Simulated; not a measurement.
The cell is KH built on the h-MgO prototype; cell and atoms were relaxed with r2SCAN. Space group P6_3/mmc (No. 194), hexagonal; conventional cell a = 4.737 Å, c = 5.624 Å, 27.32 Å³ an atom. K is surrounded by 5 H at 2.73–2.81 Å; H is surrounded by 5 K at 2.73–2.81 Å.

```cif
data_structure
_symmetry_space_group_name_H-M 'P 1'
_symmetry_Int_Tables_number 1
_cell_length_a 4.7370
_cell_length_b 4.7370
_cell_length_c 5.6235
_cell_angle_alpha 90.000
_cell_angle_beta 90.000
_cell_angle_gamma 120.000
_cell_volume 109.28
loop_
_atom_site_label
_atom_site_type_symbol
_atom_site_fract_x
_atom_site_fract_y
_atom_site_fract_z
_atom_site_occupancy
K1 K 0.33333 0.66667 0.25000 1
K2 K 0.66667 0.33333 0.75000 1
H1 H 0.66667 0.33333 0.25000 1
H2 H 0.33333 0.66667 0.75000 1
```

4 runs of a PAW code on this cell differ in the functional (and in the settings that go with it). Levels are in eV from each run's valence top; v1 is the last filled band, c1 the first empty one.

Run A, mean stress -1.1 GPa (compression positive):
```tsv
point	v4	v3	v2	v1	c1	c2
Γ	-12.42	-12.34	-1.76	-0.22	5.29	5.60
M	-12.44	-12.41	-0.67	-0.18	3.14	5.21
K	-12.48	-12.42	-0.36	-0.36	3.31	5.27
A	-12.47	-12.47	-0.81	-0.81	5.17	5.17
```

Run B, mean stress 0.0 GPa (compression positive):
```tsv
point	v4	v3	v2	v1	c1	c2
Γ	-14.01	-13.93	-1.81	-0.19	8.61	8.83
M	-14.02	-14.00	-0.68	-0.17	6.35	8.78
K	-14.06	-14.01	-0.36	-0.36	6.50	8.89
A	-14.05	-14.05	-0.79	-0.79	8.47	8.47
```

Run C, mean stress +0.1 GPa (compression positive):
```tsv
point	v4	v3	v2	v1	c1	c2
Γ	-12.48	-12.40	-1.62	-0.20	5.66	5.83
M	-12.49	-12.47	-0.61	-0.17	3.49	5.57
K	-12.54	-12.48	-0.33	-0.33	3.67	5.62
A	-12.53	-12.53	-0.73	-0.73	5.43	5.43
```

Run D, mean stress 0.0 GPa (compression positive):
```tsv
point	v4	v3	v2	v1	c1	c2
Γ	-13.39	-13.31	-1.70	-0.19	6.68	6.88
M	-13.40	-13.38	-0.64	-0.17	4.46	6.74
K	-13.44	-13.39	-0.34	-0.34	4.63	6.83
A	-13.43	-13.43	-0.75	-0.75	6.50	6.50
```

Task: Match the runs to LDA, PBE, HSE06, DDH-PBE0.

Result: A is LDA, B is DDH-PBE0, C is PBE, D is HSE06. In order of the gap: LDA 3.14, PBE 3.49, HSE06 4.46, DDH-PBE0 6.35 eV.

The calculation is spin-unpolarised, and the structure need not be a phase that has been made.

The stress of a hybrid is loosely converged in these runs.

The meshes of the hybrids are coarse, so their gaps aren't converged to the digits shown.

Run times: 7 timed runs behind this (inputs of 4 atoms) needed 3.5 s to 12 min of wall time each (median 41 s), on 2 threads (processor not recorded). Of these: LDA single point, 3.5 s; PBE band structure, 9.7 s; r2SCAN relaxation, 36 s; PBE relaxation, 71 s; HSE06 single point, 6.4 min. Each time covers all that its run computed. The program was a development build.
